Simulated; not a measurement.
# Structures of NOF: which is lowest?

Plane-wave DFT with scalar-relativistic PAW potentials, cutoff 420 eV, Γ-centred meshes chosen by cell and gap, Gaussian smearing with energies taken to zero width. Every cell was relaxed (cell and atoms) in a run of its own, within the symmetry of its start. Functional: PBE.

Relaxed structures (starts from databases or built by putting these elements on another compound's sites):
A. P4/nmm, 6 atoms in the computed cell, a = 3.867 Å, c = 10.584 Å; sites (symmetry × multiplicity) N 4mm × 2, O 4mm × 2, F -4m2 × 2; start: built
B. P-62m, 9 atoms in the computed cell, a = 6.474 Å, c = 3.508 Å; sites (symmetry × multiplicity) N m2m × 3, O m2m × 3, F -6.. × 2 + -62m × 1; start: built

Q: Rank them by energy. Could pressure change the order?

A:
| structure | group | E − E(lowest) (meV/atom) | V (Å³/atom) | gap on mesh (eV) |
| --- | --- | --- | --- | --- |
| A | P4/nmm | 0.0 | 26.37 | 0.57 |
| B | P-62m | 87 | 14.15 | 0.00 |

A is lowest, 87 meV/atom under B. B is denser by 12.22 Å³/atom, so pressure favours it: ΔE/ΔV, with ΔE in eV and 1 eV/Å³ = 160.2 GPa, gives about 1.1 GPa for equal enthalpy if both cells were rigid, a rough figure since the two compress differently. Other structures may lie lower than all of these, and vibrations aren't counted.

Magnetic cells started from one order each; another order can shift an energy by tens of meV per atom.

Run times: of two timed runs behind this (PBE cell relaxation; inputs of 6 to 9 atoms), the shorter took 72 s of wall time and the longer 20 min, on one thread of Arm Neoverse V1. Launch command: `dft run input.yaml --threads 1 --pin off --max-ram 2560MiB --backend cpu --events-out ev --progress --plain --runs-dir out`. The hosts were shared with other jobs. The program was a development build.
